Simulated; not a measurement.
In2GaP3 and its competing phases

Method: DFT PBE, scalar-relativistic, plane waves, PAW. All cells share a 420 eV cutoff and Γ-centred k meshes spaced at most about 0.3 Å⁻¹ (2π included). No spin polarisation.

The zero of energy is the elements' standard structures at the same level; no fitted shifts are applied. The references include black phosphorus.

Temperature and zero-point effects are left out. The reference form of P is held partly by dispersion forces, which this level lacks.

The competitors are the elements and 6 reference phases of this chemical system (from databases or known types: GaP, In3Ga, InGa, InGaP2, InP, InP3), relaxed at the same level; other known phases may be missing.

The candidate was reached from: In and Ga ordered on zinc blende sites.

```
CELL_PARAMETERS angstrom
4.10731 0.00000 0.00000
-2.05366 3.55703 0.00000
0.00000 0.00000 10.09785
ATOMIC_POSITIONS crystal
In 0.00000 0.00000 0.99320
In 0.66667 0.33333 0.33898
Ga 0.33333 0.66667 0.66572
P 0.00000 0.00000 0.73758
P 0.33333 0.66667 0.42979
P 0.66667 0.33333 0.08472
```

The lowest competing mixture at this composition:

```csv
phase,space group,source,share of atoms,ΔE_f (eV/atom)
GaP,F-43m (No. 216),Materials Project,0.3333,-0.432
InP,F-43m (No. 216),Materials Project,0.6667,-0.245
```

Question: What are the hull's energy here, the candidate's formation energy and its margin?

Answer: The hull lies at -0.307 eV/atom, the weighted sum of the last column. The candidate has -0.276 eV/atom, which is 31 meV/atom above it. The candidate matches no cell in the subsets of the Crystallography Open Database and the Materials Project at hand. That margin is within the range where metastable phases are often made. Whether it is a true minimum wasn't tested by phonons.
